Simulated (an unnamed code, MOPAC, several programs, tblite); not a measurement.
**LaP (honeycomb monolayer) from semi-empirical methods to plane-wave DFT**

LaP (honeycomb monolayer), relaxed with r2SCAN in the unnamed code, was computed with several methods. The sheet's in-plane cell has a = 4.820 Å, b = 4.820 Å (γ = 120.0°), and its outermost atoms lie 0.00 Å apart along the normal. La is surrounded by 3 P at 2.78 Å; P is surrounded by 3 La at 2.78 Å. Spin-unpolarised throughout. Whether this structure exists isn't addressed.

```cif
data_structure
_symmetry_space_group_name_H-M 'P 1'
_symmetry_Int_Tables_number 1
_cell_length_a 4.8203
_cell_length_b 4.8203
_cell_length_c 24.6000
_cell_angle_alpha 90.000
_cell_angle_beta 90.000
_cell_angle_gamma 120.000
_cell_volume 495.01
loop_
_atom_site_label
_atom_site_type_symbol
_atom_site_fract_x
_atom_site_fract_y
_atom_site_fract_z
_atom_site_occupancy
La1 La 0.33333 0.66667 0.33331 1
P1 P 0.66667 0.33333 0.33336 1
```
The sheet repeats along a and b alone.

Gaps and times are for a single point on this cell. Times are rough, from shared hosts (Arm Neoverse V2), and each method has its own mesh and cell size. A dagger marks a closed or tiny gap in a crystal that DFT finds insulating: a failure of the method or a wrong SCF state. PM6 (MOPAC): levels, charges or heat of formation failed a check of plausibility, so no values are given. PM6 (MOPAC), PM7 (MOPAC), GFN1-xTB (tblite), GFN2-xTB (tblite) treat a cluster of cells at its zone centre, which samples few k points: where these miss a band edge, the gap comes out too large for that reason alone. Gaps from k meshes are read at a limited set of points (mesh, symmetry points, PBE's band edges), so each method's own least gap may be somewhat smaller. xTB and the PM methods were fitted mostly to molecules, and can miss a solid's gap by electronvolts. d marks a direct gap, i an indirect one (no mark: not told apart), a dash a value that wasn't computed or didn't pass its checks.

| method | kind | gap (eV) | atoms computed | processor time |
| --- | --- | --- | --- | --- |
| PM7 (MOPAC) | semi-empirical | 7.50 | 8 | – |
| PM6 (MOPAC) | semi-empirical | – | 8 | – |
| GFN1-xTB (tblite) | tight binding | 0.00† | 8 | – |
| GFN2-xTB (tblite) | tight binding | 0.06† | 8 | – |
| light PBE (260 eV and a coarse mesh) | light plane-wave | 1.21 i | 2 | 2 s |
| PBE | semilocal | 1.20 i | 2 | 6.7 s |
| r2SCAN | semilocal | 1.58 i | 2 | 21 s |

Against r2SCAN (1.58 eV) and with closed or daggered gaps left aside, the nearest gap at the points sampled is that of light PBE (260 eV and a coarse mesh) (-0.37 eV) and the farthest that of PM7 (MOPAC) (+5.92 eV). r2SCAN is only a yardstick of convenience: semilocal gaps usually lie below measured ones, which GLLB-SC and hybrids aim to mend.

Runs without a result: GLLB-SC (GPAW) (single point), PBE/single zeta (GPAW) (single point).

Spin-orbit coupling is left out.
